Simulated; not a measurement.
Start of a relaxation of ErB₄:

```
Er B
1.0
     4.54608    0.00000    0.00000
     0.00000    4.54608    0.00000
     0.00000    0.00000    6.33009
Er B
2 8
Direct
  0.50000 0.00000 0.35276
  0.00000 0.50000 0.64724
  0.85476 0.14524 0.50000
  0.14524 0.85476 0.50000
  0.35476 0.35476 0.50000
  0.64524 0.64524 0.50000
  0.64524 0.35476 0.50000
  0.35476 0.64524 0.50000
  0.14524 0.14524 0.50000
  0.85476 0.85476 0.50000
```

Computed with DFT PBE, scalar-relativistic, plane waves, PAW, and for the lanthanide a 4f-in-core norm-conserving potential. Cutoff 770 eV, Gaussian smearing, Γ-centred meshes. Cell and atoms relax first on a coarse mesh, the cell is then made exact in the group found at 0.06 to 0.08 Å, and last on a converged mesh; the steps can't lower the symmetry of their start. No spin polarisation.

A guess keeps its type if space group and coordination stay and the shape of the cell changes little (axis ratios within about 15 %, angles within 6°); the volume may change.

**Question.** Will the relaxed cell still be of the starting type?

**Answer.** It doesn't keep its type. The symmetry goes from P4/nmm (No. 129) to P4/mmm (No. 123), and the primitive cell from 10 to 5 atoms. The volume per atom shrinks by 15.1 %, from 13.1 to 11.1 Å³. The shortest distance goes from 1.32 Å (B–B) to 1.65 Å (B–B). Counting neighbours within 15 % of an atom's shortest distance, the start has B 3, Er 8 and the end B 3, Er 16. In detail, at the end Er has 16 B at 2.76 Å; around B lie 3 B at 1.65–1.71 Å, 1 B at 2.41 Å and 4 Er at 2.76 Å.

```
Er B
1.0
     4.06341    0.00000    0.00000
     0.00000    4.06341    0.00000
     0.00000    0.00000    3.36266
Er B
1 4
Cartesian
  2.0317 2.0317 0.0000
  2.8569 0.0000 1.6813
  1.2065 0.0000 1.6813
  0.0000 2.8569 1.6813
  0.0000 1.2065 1.6813
```

The last run used an 8×8×10 mesh (in the run's order of axes) for its 5-atom cell and Gaussian smearing of 0.10 eV. A later test with randomly moved atoms led to a structure 78 meV/atom lower, so this end is a saddle point or a shallow minimum. Another cell of the same search, in Pmma, lies 85 meV/atom lower, so this cell isn't the stable form at this level.

The lanthanide is trivalent by construction, without f bands, f moments or other valences.

Time and hardware: 4 of the runs behind this (inputs of 5 to 10 atoms; 1 unconverged or failed) lasted 20 s to 1.7 min of wall time each, on one thread of Intel Xeon 6975P-C (Granite Rapids). Launch command: `dft run input.yaml --threads 1 --pin off --max-ram 2816MiB --backend cpu --events-out ev --progress --plain --runs-dir out`. The hosts were shared with other jobs. The program was a development build.
